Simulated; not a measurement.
The calculation used an electronic-structure code, DFT PBE, scalar-relativistic, plane waves, PAW. Several structures of CdF₂ from a search were relaxed, and the powder pattern of one of them was computed from 10° to 70° in 2θ (λ = 1.5406 Å).

Cu Kα1 powder pattern (kinematic, no thermal factors).
```csv
2θ (°),relative intensity
24.18,100
30.45,78
34.46,20
35.10,6
38.68,2
46.64,72
49.53,18
51.42,10
55.85,14
57.59,17
59.26,23
63.37,7
```

Task: Which structure gives it?
1. Space group P-3m1 (No. 164), trigonal, a = 3.553 Å, c = 4.975 Å. Cd is surrounded by 6 F at 2.28 Å; around F lie 3 Cd at 2.28 Å.
2. Space group Fm-3m (No. 225), cubic, a = 5.481 Å. Cd is surrounded by 8 F at 2.37 Å; around F lie 4 Cd at 2.37 Å and 6 F at 2.74 Å.
3. Space group R-3m (No. 166), trigonal, a = 3.586 Å, c = 25.290 Å. Cd on its first site is surrounded by 6 F at 2.28 Å; Cd on its second site has 6 F at 2.29 Å; F on its first site has 3 Cd at 2.29 Å; 1 more site not described.
4. Space group P4_2/mnm (No. 136), tetragonal, a = 5.201 Å, c = 3.551 Å. Around Cd lie 6 F at 2.26–2.27 Å; around F lie 3 Cd at 2.26–2.27 Å.

Result: 4. Its strongest line, at 2θ = 24.18°, has d = λ/(2 sin θ) = 3.678 Å and is the (1 1 0) reflection of the conventional P4_2/mnm cell with a = 5.201 Å, c = 3.551 Å. The others have their strongest lines at 17.8° (P-3m1); 21.1° (R-3m); 28.2° (Fm-3m). In energy it is level with the lowest of those shown within the noise.

These are computed cells and needn't be stable.

Timing: 4 of the runs behind this (PBE cell relaxation; inputs of 3 to 6 atoms) took 12 to 80 s of wall time each, on one thread of Intel Xeon at 2.5 GHz (Skylake/Cascade Lake). Launch command: `dft run input.yaml --threads 1 --pin off --max-ram 2560MiB --backend cpu --events-out ev --progress --plain --runs-dir out`. The hosts were shared, so the times are rough. The program was a development build.
